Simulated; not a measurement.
# Two states of MnAlF5

```
Mn Al F
1.0
     5.21408    0.00000    0.00000
     0.03053    9.45587    0.00000
     0.00000    0.00000   20.02770
Mn Al F
2 2 10
Cartesian
  0.7428 0.0315 10.4029
  0.9178 4.6609 10.4874
  3.4903 7.1430 9.4940
  3.2749 2.3838 11.5277
  2.3665 8.3201 9.9941
  4.6452 3.5752 11.0198
  4.5105 1.0155 10.9227
  2.3403 5.9258 9.7376
  4.7002 8.2910 9.2065
  0.8075 3.5213 8.5000
  0.8531 1.1154 8.5612
  4.6346 5.7222 8.8797
  4.1464 6.9061 11.0600
  2.4865 2.3544 9.8022
```

The numbers come from plane-wave PAW DFT: LDA, with U_eff = 2.9 eV on Mn d (all-electron-ortho-atomic projectors), dipole correction along c with an applied field of -0.213 V/Å, 420 eV, 4×2×1 Γ-centred k points, fermi-dirac occupations (width 0.1 eV). Nothing was relaxed.

State A: Mn1 up, Mn2 down, F10 down, F11 down (collinear spin). State B: Mn1 up, Mn2 up, F10 down, F11 down (collinear spin).

**Question.** Compare the two self-consistent states.

**Answer.** State B is lower by 3.3 meV an atom at zero smearing.

| state | free energy (meV/atom) | largest moment in a small sphere (μB) | net moment (μB/cell) | gap on mesh (eV) | pressure (GPa) | largest force (eV/Å) |
| --- | --- | --- | --- | --- | --- | --- |
| A | 3.2 | 3.92 | 1.97 | 0.34 | -1.3 | 5.23 |
| B | 0.0 | 3.91 | 8.01 | 0.32 | -1.4 | 5.20 |

Origin: a slab in vacuum, so it need not be a known compound. Caveats: the exchange-correlation potential is rough where the density is thin; atoms or cell far from equilibrium; stress is the mean over slab and vacuum.

Of two timed runs behind this (inputs of 14 atoms), the shorter needed 62 s of wall time and the longer 72 s, on 4 threads (processor not recorded). The program was a development build.
